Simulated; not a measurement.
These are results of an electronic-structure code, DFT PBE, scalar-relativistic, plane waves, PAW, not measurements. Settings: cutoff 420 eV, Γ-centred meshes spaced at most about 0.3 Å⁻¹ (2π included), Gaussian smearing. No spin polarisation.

Temperature and zero-point effects are left out.

Two relaxed structures of Cd₄TeSe₃:

A.

```yaml
crystal:
  lattice:
    - [4.45675, 0.00000, 0.00000]
    - [-2.22838, 3.85966, 0.00000]
    - [0.00000, 0.00000, 14.56449]
  atoms:
    - { symbol: Cd, position: [0.33333, 0.66667, 0.00613] }
    - { symbol: Cd, position: [0.33333, 0.66667, 0.49095] }
    - { symbol: Cd, position: [0.66667, 0.33333, 0.24834] }
    - { symbol: Cd, position: [0.66667, 0.33333, 0.76449] }
    - { symbol: Te, position: [0.33333, 0.66667, 0.68773] }
    - { symbol: Se, position: [0.33333, 0.66667, 0.19084] }
    - { symbol: Se, position: [0.66667, 0.33333, 0.43306] }
    - { symbol: Se, position: [0.66667, 0.33333, 0.94847] }
```

B.

```yaml
crystal:
  lattice:
    - [6.30232, 0.00000, 0.00000]
    - [0.00000, 6.30232, 0.00000]
    - [0.00000, 0.00000, 6.30232]
  atoms:
    - { symbol: Cd, position: [0.74159, 0.74159, 0.25841] }
    - { symbol: Cd, position: [0.74159, 0.25841, 0.74159] }
    - { symbol: Cd, position: [0.25841, 0.74159, 0.74159] }
    - { symbol: Cd, position: [0.25841, 0.25841, 0.25841] }
    - { symbol: Te, position: [0.00000, 0.00000, 0.00000] }
    - { symbol: Se, position: [0.00000, 0.50000, 0.50000] }
    - { symbol: Se, position: [0.50000, 0.00000, 0.50000] }
    - { symbol: Se, position: [0.50000, 0.50000, 0.00000] }
```

Problem. Which is lower in energy, and by how much?

Solution. B is lower, by 4 meV/atom. A has Te and Se ordered on wurtzite sites, space group P3m1 (No. 156), 31.3 Å³/atom and a gap of 0.07 eV on its mesh; B has Te and Se ordered on zinc blende sites, space group P-43m (No. 215), 31.3 Å³/atom and a gap of 0.43 eV. Counting Se or Te atoms around Cd (for each partner element, those within 1.25 times its shortest distance or 1.15 times the sum of covalent radii, where it is the nearest in units of that sum or under 1.3), A and B both have Cd 4. Both come from invented guesses.

These runs have no spin–orbit coupling, which can matter for Te. Kohn–Sham gaps at this level usually fall short of measured ones. The missing spin–orbit coupling can work the other way here. Cells relaxed within their symmetry can be saddle points.
